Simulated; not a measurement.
A free-standing honeycomb monolayer of GaSb, relaxed with r2SCAN. In-plane lattice: a = 4.326 Å, b = 4.326 Å, γ = 120.0°; thickness between the outer nuclei 0.65 Å. Around Ga lie 3 Sb at 2.58 Å; around Sb lie 3 Ga at 2.58 Å.

```cif
data_structure
_symmetry_space_group_name_H-M 'P 1'
_symmetry_Int_Tables_number 1
_cell_length_a 4.3261
_cell_length_b 4.3261
_cell_length_c 24.6000
_cell_angle_alpha 90.000
_cell_angle_beta 90.000
_cell_angle_gamma 120.000
_cell_volume 398.71
loop_
_atom_site_label
_atom_site_type_symbol
_atom_site_fract_x
_atom_site_fract_y
_atom_site_fract_z
_atom_site_occupancy
Ga1 Ga 0.33333 0.66667 0.32022 1
Sb1 Sb 0.66667 0.33333 0.34645 1
```
The sheet repeats along a and b alone.

The questions ask for values computed with a PAW code on this geometry. The calculation is non-magnetic, and the structure need not be a phase that has been made.

Given (12×12×1 mesh): With PBE the valence top lies at K and the conduction bottom at Γ, 0.92 eV higher; the smallest vertical gap, at Γ, is 0.98 eV.

Q: Estimate the gap with LDA on 12×12×1.

A: The LDA gap is indirect, 0.76 eV (K to Γ), below the direct gap of 0.83 eV at Γ. The gap differs by -0.16 eV from PBE's.

Q: Estimate the gap with PBE0 on 6×6×1.

A: With PBE0 the valence top lies at K and the conduction bottom at Γ, 2.20 eV higher; the smallest vertical gap, at Γ, is 2.33 eV. The gap differs by +1.28 eV from PBE's.

Q: Estimate the gap with r2SCAN0 on 6×6×1.

A: With r2SCAN0 the valence top lies at K and the conduction bottom at Γ, 2.44 eV higher; the smallest vertical gap, at Γ, is 2.55 eV. The gap differs by +1.52 eV from PBE's.

Q: Order these levels by the gap that they give, smallest first.
A. r2SCANh
B. HSE06
C. r2SCAN0
D. LDA
E. PBE0
F. r2SCAN
G. PBE

A: D (0.76 eV), G (0.92 eV), F (1.32 eV), B (1.60 eV), A (1.76 eV), E (2.20 eV), C (2.44 eV).

Q: What do these levels agree on?

A: r2SCAN covers 59 % of the step from PBE to HSE06. All these functionals give a gap of the same kind, indirect.

The meshes of the hybrids are coarse, so their gaps aren't converged to the digits shown.

Cost: 11 timed runs behind this (inputs of 2 atoms) took 6.4 to 46 s of wall time each (median 17 s), on 2 threads of AMD EPYC 7R13 (Zen 3), plus one NVIDIA H100 GPU for 8 of the runs. Among them: r2SCAN relaxation, 6.4 s on one NVIDIA H100 GPU, with 2 threads; LDA single point, 7.3 s on 2 threads; PBE band structure, 9.7 s on 2 threads; HSE06 single point, 27 s on one NVIDIA H100 GPU, with 2 threads; PBE0 single point, 31 s on one NVIDIA H100 GPU, with 2 threads; r2SCAN0 single point, 46 s on one NVIDIA H100 GPU, with 2 threads. The times give a sense of scale, and aren't a controlled comparison. The hosts were shared, and the program was a development build.
